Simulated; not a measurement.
**What DFT gives for LaCuSn**

```
CELL_PARAMETERS angstrom
4.52498 0.00000 0.00000
-2.26249 3.91875 0.00000
0.00000 0.00000 8.65104
ATOMIC_POSITIONS crystal
La 0.00000 0.00000 0.00000
La 0.00000 0.00000 0.50000
Cu 0.33330 0.66670 0.25000
Cu 0.66660 0.33330 0.75000
Sn 0.33330 0.66670 0.75000
Sn 0.66660 0.33330 0.25000
```

Level: r2SCAN, no spin polarisation; 500 eV; 9×9×4 Γ-centred mesh; fermi-dirac occupations (width 0.1 eV); the program, fixed geometry.

(1) Describe some of the short contacts.

(2) How is the charge shared?

(3) Is the cell too large or too small?

(4) Metal or insulator?

(5) What is the formation energy?

Origin: a known structure type with other elements, at an estimated volume, so it need not be a known compound. Caveats: f levels without a U or exact exchange are poorly placed.

Results:

(1) Cu–Sn at 2.61 Å: least valence density 0.34 e/Å³ and ELF 0.39 there. La–Cu at 3.39 Å: least valence density 0.10 e/Å³ and ELF 0.10 there. La–Sn at 3.39 Å: least valence density 0.15 e/Å³ and ELF 0.17 there. These are pseudo-fields; inside the PAW spheres they differ from the all-electron ones.

(2) Bader charges in e: La +1.54, Cu -0.51, Sn -1.04. In the mean La gives up most and Sn takes most.

(3) The pressure is -0.6 GPa (compression positive), so with the atoms held at these fractions the cell would first shrink. The principal stresses -1.6, -0.1, -0.1 GPa differ, so its shape would change too.

(4) It is a metal, with about 1.3 states/eV a cell as the mean within 0.25 eV of the Fermi level, mostly La d (56 %) and Sn p (23 %).

(5) -0.66 eV an atom against the elements' usual phases (free molecules for gases, crystals otherwise, with no correction for O₂ or N₂), so it is bound against them; other compounds may still compete. Relaxing would lower it.

The run behind this (6 atoms in its input) took 94 s (wall time) on one thread (processor not recorded). The program was a development build.
